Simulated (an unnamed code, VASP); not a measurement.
# Cross-check of NiC62 between VASP and the unnamed code, part 2 of 2

Aim: how closely do two programs agree when they are given the same cell, functional and k mesh? The cell is taken from a series of runs on this material, whose earlier steps may have relaxed, scaled, displaced or heated it; both programs get it as it stands.

VASP 6.6.1 and the unnamed code.

So far: The starting structure; the unnamed code: single point, HSE06.

In doubt: the hybrid run may have settled on a false gap or state (step 2), so the values of those runs are not to be relied on; a hybrid run on one k-point (step 2), which bears on gaps, levels and energies.

### Step 3. VASP: single point, HSE06

Level of this step: HSE06, spin-polarised from a ferrimagnetic start; plane waves and PAW (C, Ni) (VASP).

The same cell, functional, mesh and smearing now go to VASP, with its own data sets.

Lines of VASP's logs that name or quote its potential files are left out.

The run reads the wave functions of an earlier VASP run, which isn't shown here.

INCAR reads:

```
SYSTEM = NiC62
PREC = Accurate
ENCUT = 520
EDIFF = 1E-06
NELM = 100
ISMEAR = -1
SIGMA = 0.01
LREAL = Auto
ALGO = Normal
LHFCALC = .TRUE.
AEXX = 0.25
GGA = PE
HFSCREEN = 0.208
LASPH = .TRUE.
NELECT = 259
NBANDS = 173
ISPIN = 2
MAGMOM = 0 0.01 0 0 -0 0.01 -0 0 0.01 0 0 0.04 -0 -0 -0.01 0.01 -0 0 0 0.01 0.01 0.15 0.01 -0 0.01 0.04 0 0.01 0 -0 0 0.01 -0 0 0.01 0 0.04 0.01 0.01 0 0.15 0.01 0.01 0 0 -0 -0 0 -0.01 -0 -0 0 0 0 0 -0 0.01 -0 0.04 0 0.01 0.01 -0.19
LMAXMIX = 4
PRECFOCK = Fast
LORBIT = 11
LWAVE = .FALSE.
LCHARG = .FALSE.
ISIF = 2
NUPDOWN = 1
```

POSCAR reads:

```
NiC62
1.0
    7.0634587703      0.0000000000      0.0000000000
    0.0000000000      7.0634587703      0.0000000000
    0.0000000000      0.0000000000      7.0634587703
C Ni
62 1
Direct
    0.0005996052      0.0011128805      0.9990250061
    0.9993182321      0.2501524797      0.2479815810
    0.2496953492      0.9992740704      0.2476170504
    0.2515267041      0.2521921305      0.9974687021
    0.1257673893      0.1262082806      0.1228245533
    0.1246168744      0.3747636101      0.3728269942
    0.3744422278      0.1234064065      0.3713192341
    0.3754247791      0.3755753689      0.1239773032
    0.0000650049      0.0007527171      0.4992816726
    0.0026397694      0.2525466129      0.7476042677
    0.2515233790      0.0026714209      0.7479587991
    0.2493063000      0.2473381607      0.4892615238
    0.1288687387      0.1289830464      0.6218546967
    0.1288749508      0.3782982236      0.8711523945
    0.3770393675      0.1278701204      0.8722774946
    0.0000721740      0.5008654622      0.9993908567
    0.9981386588      0.7497494217      0.2504036053
    0.2483498179      0.5008808822      0.2478298652
    0.2496909027      0.7525239055      0.0008590800
    0.1232727515      0.6261971205      0.1234777854
    0.1232639007      0.8766838549      0.3739469583
    0.3636433768      0.6317587324      0.3684210490
    0.3747771073      0.8759137110      0.1242277258
    0.0000634835      0.5002273379      0.4999215342
    0.9993119323      0.7521603399      0.7499825536
    0.2493349184      0.5108777216      0.7527216060
    0.2483089421      0.7523444271      0.4992541929
    0.1245987465      0.6273419005      0.6253808633
    0.1257568006      0.8773102813      0.8739279916
    0.3744296275      0.6288293190      0.8767174431
    0.3754179074      0.8761818363      0.6245697907
    0.5005250902      0.0003330441      0.9998241519
    0.5008792088      0.2474224633      0.2473259394
    0.7495620367      0.9989630128      0.2501224381
    0.7520521764      0.2500542061      0.0005882605
    0.6256296123      0.1237349787      0.1232017646
    0.6259625485      0.3653967528      0.3713348500
    0.8759882109      0.1240896551      0.3740487942
    0.8752305486      0.3753770667      0.1246622542
    0.4998984931      0.0000541528      0.4994724047
    0.5117096639      0.2444696737      0.7556257202
    0.7520596442      0.9995415482      0.7500822229
    0.7507159468      0.2489034645      0.4986579029
    0.6270065238      0.1238964790      0.6247838881
    0.6269791730      0.3753517068      0.8762169649
    0.8772190828      0.1264850357      0.8736451170
    0.8752567276      0.3760199637      0.6241217509
    0.4998914445      0.5006654263      0.0000700752
    0.4982904766      0.7483813639      0.2517553195
    0.7464430793      0.4979458067      0.2528889033
    0.7495539358      0.7500209261      0.0011911270
    0.6237932478      0.6240449580      0.1265605730
    0.6237983902      0.8735896752      0.3760824445
    0.8727099589      0.6236959362      0.3764411671
    0.8747465356      0.8751409914      0.1250052881
    0.5008733084      0.7528332960      0.7527234631
    0.7507025078      0.5014742681      0.7512139927
    0.7464550015      0.7472662285      0.5021788566
    0.6259918100      0.6288877490      0.6347550382
    0.6256300802      0.8769529292      0.8764156713
    0.8759796089      0.6260909392      0.8760540367
    0.8752326115      0.8754812699      0.6247570433
    0.4376358869      0.4381320642      0.5620087250
```

KPOINTS reads:

```
Automatic mesh
0
Gamma
1 1 1
0 0 0
```

The projector-augmented-wave data sets are C and Ni (PBE family, release 64).

Started as:

```bash
export OMP_NUM_THREADS=3
mpirun -np 1 vasp_gam
```

Numbers of over 12 decimals in the logs are rounded to 6 here.

Log:

```text
[banner, memory and clock lines left out]
running    1 mpi-ranks, on    1 nodes
[...]
Offloading initialized ...    1 GPUs detected
[...]
LDA part: xc-table for (Slater+PW92), standard interpolation
 found WAVECAR, reading the header
 POSCAR, INCAR and KPOINTS ok, starting setup
[...]
reading WAVECAR
 the WAVECAR file was read successfully
 initial charge from wavefunction
 entering main loop
       N       E                     dE             d eps       ncg     rms          rms(c)
DAV:   1    -0.639495149006E+03   -0.63950E+03   -0.82618E+00   896   0.958E+00    0.426E+00
DAV:   2    -0.639550368389E+03   -0.55219E-01   -0.50178E-01   992   0.486E+00    0.295E+00
DAV:   3    -0.639526334747E+03    0.24034E-01   -0.28774E-01   944   0.358E+00    0.190E+00
DAV:   4    -0.639517076430E+03    0.92583E-02   -0.12714E-01   960   0.305E+00    0.112E+00
[...]
DAV:  12    -0.639513558577E+03   -0.29744E-05   -0.67308E-05   968   0.530E-02    0.337E-02
DAV:  13    -0.639513559885E+03   -0.13079E-05   -0.23145E-05   784   0.320E-02    0.214E-02
DAV:  14    -0.639513560544E+03   -0.65931E-06   -0.86891E-06   648   0.186E-02
   1 F= -.63951356E+03 E0= -.63951356E+03  d E =-.215772E-11  mag=     1.0000
```

OUTCAR, selected parts (step 3):

```text
  FREE ENERGIE OF THE ION-ELECTRON SYSTEM (eV)
  ---------------------------------------------------
  free  energy   TOTEN  =      -639.5135605445 eV

  energy  without entropy=     -639.5135605445  energy(sigma->0) =     -639.51356054

 magnetization (x)
# of ion       s       p       d       tot
------------------------------------------
    1       -0.000   0.000   0.000   0.000
    2        0.001   0.007   0.000   0.008
    3        0.000   0.000   0.000   0.000
    4        0.000   0.002   0.000   0.002
    5       -0.000   0.000   0.000  -0.000
    6        0.001   0.011   0.000   0.012
    7       -0.000  -0.001   0.000  -0.001
    8        0.000   0.002   0.000   0.002
    9        0.000   0.006   0.000   0.007
   10        0.000   0.002   0.000   0.003
   11        0.000   0.002   0.000   0.002
   12        0.006   0.042   0.000   0.048
   13       -0.000  -0.002   0.000  -0.002
[...]
--------------------------------------------------
tot          0.072   0.775  -0.178   0.669

[... 1 further part left out ...]
```

The run ends at a pressure of 16.31 GPa, with forces up to 0.52 eV/Å.

### Step 4. Side by side

Known differences besides the potentials themselves: exact exchange at q = 0 is treated differently, which shows on coarse meshes; VASP keeps PBE cores, the unnamed code makes them for the functional; the cutoff is 420 eV in the unnamed code and 520 eV in VASP (PREC = Accurate, projectors in real space); VASP takes a coarser grid for exact exchange (PRECFOCK = Fast); site moments are counted in spheres of each program's own size. Total energies have different zeros and are not compared.

Both answers:

| quantity | unnamed code | VASP | difference |
| --- | --- | --- | --- |
| total moment, fixed by the input (μB) | 1.00 | 1.00 | 0.00 |
| moment on C22 (μB) | 0.15 | 0.20 | -0.05 |
| moment on C41 (μB) | 0.15 | 0.20 | -0.05 |
| moment on Ni63 (μB) | -0.19 | -0.10 | -0.09 |

Forces on 7 of the 63 atoms, those with the largest forces and the largest differences (eV/Å; atoms numbered as in POSCAR):

| atom | unnamed code x, y, z | VASP x, y, z |
| --- | --- | --- |
| C7 | -0.134, -0.039, -0.100 | -0.120, -0.034, -0.085 |
| C12 | 0.291, -0.055, -0.080 | 0.278, -0.047, -0.055 |
| C22 | 0.153, -0.345, 0.349 | 0.173, -0.332, 0.339 |
| C26 | 0.285, 0.083, 0.061 | 0.271, 0.056, 0.053 |
| C37 | -0.284, -0.089, -0.063 | -0.267, -0.069, -0.073 |
| C41 | -0.159, 0.347, -0.348 | -0.178, 0.347, -0.348 |
| C59 | -0.289, 0.057, 0.085 | -0.271, 0.067, 0.064 |

The forces differ by 7.4 meV/Å r.m.s., which is 9.8 % of the r.m.s. force of 0.076 eV/Å (both taken over all components). The cell carries a charge of -1 e against a uniform background, so its pressure also hangs on how the neutralising background is counted, and in a defect's cell a gap may be the spacing between its levels. The two runs ended with unlike total or site moments, perhaps in different magnetic states; the other differences may follow from that, so they don't measure the programs' precision.

### Step 5. Outcome

- difference in moment on Ni63 (single point, HSE06): -0.094 μB

**Reading.** The difference in moment on Ni63 is -0.094 μB (single point, HSE06). The data sets hold unlike numbers of valence electrons (267 in the unnamed code and 259 in VASP), so part of the differences may come from the potentials. The runs of the single point, HSE06 pair ended with unlike moments, so it says little about numerical agreement. What causes the difference of the single point, HSE06 pair stays open here. How closely two codes agree says nothing of how well the functional describes the real material.

[Lines on the potential files, build, host, timing and source positions are cut from VASP's logs without a mark.]

[Logs are printed without paths, hosts, clocks, repeated set-up lines and the standing remarks that a program may print on its own settings, such as how far it seeks lower states.]

[Hosts, paths, dates, database ids (printed as entryN), source tags and the programs' standing remarks are cut or masked in the printed files.]

[VASP runs that did not converge can be left out without a line of their own.]
